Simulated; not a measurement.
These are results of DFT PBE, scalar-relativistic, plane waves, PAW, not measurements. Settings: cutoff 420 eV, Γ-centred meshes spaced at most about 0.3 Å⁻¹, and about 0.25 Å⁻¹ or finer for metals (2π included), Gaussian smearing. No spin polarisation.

Temperature and zero-point effects are left out.

Question: Order these relaxed structures of GaSi2S2 by energy, lowest first, with the energy over the lowest of them.
A.

```
CELL_PARAMETERS angstrom
1.67261 0.96568 10.44968
-1.67261 0.96568 10.44968
0.00000 -1.93136 10.44968
ATOMIC_POSITIONS crystal
Ga 0.00000 0.00000 0.00000
Si 0.60682 0.60682 0.60682
Si 0.39318 0.39318 0.39318
S 0.23232 0.23232 0.23232
S 0.76768 0.76768 0.76768
```

B.

```
CELL_PARAMETERS angstrom
3.92564 0.00000 0.00000
-1.96282 3.39970 0.00000
0.00000 0.00000 7.81713
ATOMIC_POSITIONS crystal
Ga 0.00000 0.00000 0.00000
Si 0.66667 0.33333 0.54774
Si 0.33333 0.66667 0.45226
S 0.66667 0.33333 0.82538
S 0.33333 0.66667 0.17462
```

C.

```
CELL_PARAMETERS angstrom
3.59999 0.00000 0.00000
-1.80000 3.11768 0.00000
0.00000 0.00000 22.94018
ATOMIC_POSITIONS crystal
Ga 0.66667 0.33333 0.87484
Ga 0.33333 0.66667 0.12516
Si 0.33333 0.66667 0.01990
Si 0.66667 0.33333 0.98010
Si 0.33333 0.66667 0.35182
Si 0.66667 0.33333 0.64818
S 0.33333 0.66667 0.82721
S 0.66667 0.33333 0.17279
S 0.66667 0.33333 0.40629
S 0.33333 0.66667 0.59371
```

Answer: B (0 meV/atom), C (26 meV/atom), A (70 meV/atom). Forms: B P-3m1; C P-3m1; A R-3m. B holds Si–Si nets (shortest 2.39 Å); C holds Si–Si nets (shortest 2.27 Å) (bonds between like non-metal atoms; other contacts aren't counted). All come from invented guesses.

The k mesh leaves some 4 meV/atom of noise in the energy of each metallic cell. Weakly bound directions are ill-defined at this level, which has no dispersion term (P-3m1 at 25.7 Å³/atom, R-3m), and this can change margins and order among such cells. In P-3m1 at 20.9 Å³/atom, R-3m an odd number of electrons in the primitive cell allows no gap without spin; a larger cell or a magnetic state could open one. Cells relaxed within their symmetry can be saddle points. Some candidate types were left out of the draw beforehand, so a known form may be missing.
